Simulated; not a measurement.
# Zone-centre phonons of PtSeO: input and output

The calculation used DFT PBE, scalar-relativistic, plane waves, PAW.

It can be run as:
```bash
dft run input.yaml --threads 1 --pin off --backend cpu --events-out ev --progress --plain --runs-dir out  # memory cap (--max-ram) not shown
```

Input (bare energies are in eV):
```yaml
crystal:
  lattice:
    - [3.481874688, 0.0, 0.0]
    - [-1.740937344, 3.0153919326, 0.0]
    - [0.0, 0.0, 4.5861275333]
  atoms:
    - { symbol: Pt, position: [0.3333333333, 0.6666666667, 0.0238315122] }
    - { symbol: Se, position: [0.0, 0.0, 0.7359315372] }
    - { symbol: O, position: [0.6666666667, 0.3333333333, 0.2402369506] }
basis:
  ecutwfc: 420
kpoints:
  mp_grid: { grid: [12, 12, 8] }
hamiltonian:
  xc: pbe
scf:
  occupations: { method: fixed }
output:
  eigenvalues: true
phonons:
  method: dfpt
  dielectric: true
  rigid_motions: translations
  eigenvectors: true
```

The end of the output:
```
--- Phonons (Γ-DFPT): 6 representative perturbations + reference, on 320 of 1152 k-points (Σ response iterations 20) ---
  k mesh reduced under 2 symmetry operations, with k and −k counted as one. Each operation leaves every solved perturbation unchanged. A smaller set is not considered because the run solves the response ...
  ASR residual: 4.189e-4 → 0.000e0 eV/Å²; symmetrization residual: 6.898e-6 eV/Å²
  ASR residual per site (eV/Å²): 1.16e-4 1.11e-4 4.19e-4
  Γ frequencies (cm⁻¹): 0.00 0.00 0.00 228.83 228.83 247.63 304.78 304.78 383.55
  ε∞ (high-frequency dielectric tensor):
       20.222813    -0.000000     0.000000
        0.000000    20.222813     0.000000
        0.000000    -0.000000    12.109400
  ε⁰ (static dielectric tensor: ions relaxed, cell fixed):
       34.923446    -0.000000     0.000000
       -0.000000    34.923446    -0.000000
        0.000000    -0.000000    14.009918
  ε⁰ − ε∞ (ionic part):
       14.700633    -0.000000     0.000000
       -0.000000    14.700633    -0.000000
        0.000000    -0.000000     1.900518
  softest optical mode at Γ: 228.83 cm⁻¹; the repairs (sum rule, projections) moved no ω² at Γ by more than (2.86 cm⁻¹)²
  Born effective charges Z* (e; rows j = field, columns β = displacement):
    site 0:
         3.25271   -0.00000    0.00000
         0.00000    3.25271    0.00000
         0.00000    0.00000   -0.14758
    site 1:
         1.11249    0.00000    0.00000
        -0.00000    1.11249   -0.00000
         0.00000   -0.00000    1.64376
    site 2:
        -4.36520    0.00000   -0.00000
         0.00000   -4.36520   -0.00000
        -0.00000   -0.00000   -1.49618
  Z* charge neutrality: 3.213e-3 e pre-enforcement
  solved inside a basis spanned on kpoints, on 12×12×8 k-points, its susceptibility summed on 18×18×12: ε∞ is read to err by 8.6e-2, Z* by 2.4e-2 e (field_mesh: kpoints solves on kpoints); Z* is corrected for ...
  optical modes at Γ without the LO–TO term, one row a degenerate level:
      ω (cm⁻¹) modes IR ((D/Å)²/amu)
        228.83      2             4.4925
        247.63      1             1.6382
        304.78      2            53.6880
        383.55      1             2.3817
  optical modes at Γ + LO–TO along q̂ = [1.0000, 0.0000, 0.0000]:
      ω (cm⁻¹) modes IR ((D/Å)²/amu)
        228.83      1             2.2463
        233.05      1             0.3422
        247.63      1             1.6382
        304.78      1            26.8440
        383.55      1             2.3817
        393.27      1            28.7481
  optical modes at Γ + LO–TO along q̂ = [0.0000, 1.0000, 0.0000]:
      ω (cm⁻¹) modes IR ((D/Å)²/amu)
        228.83      1             2.2463
        233.05      1             0.3422
        247.63      1             1.6382
        304.78      1            26.8440
        383.55      1             2.3817
        393.27      1            28.7481
  optical modes at Γ + LO–TO along q̂ = [0.0000, 0.0000, 1.0000]:
      ω (cm⁻¹) modes IR ((D/Å)²/amu)
        228.83      2             4.4925
        258.32      1             1.3248
        304.78      2            53.6880
        395.48      1             2.6952
```

The cell was built by swapping an element in a database structure (itself possibly hypothetical) and relaxing; it need not be the stable form of this composition. The crystal is built of layers and no dispersion correction was added, so the binding between them is poorly described, and with it their spacing and whatever depends on it. Spin–orbit coupling is left out, which matters for heavy elements.

Cost: the PBE phonon run behind this took 9.7 min of wall time on one thread (processor not recorded). The program was a development build.
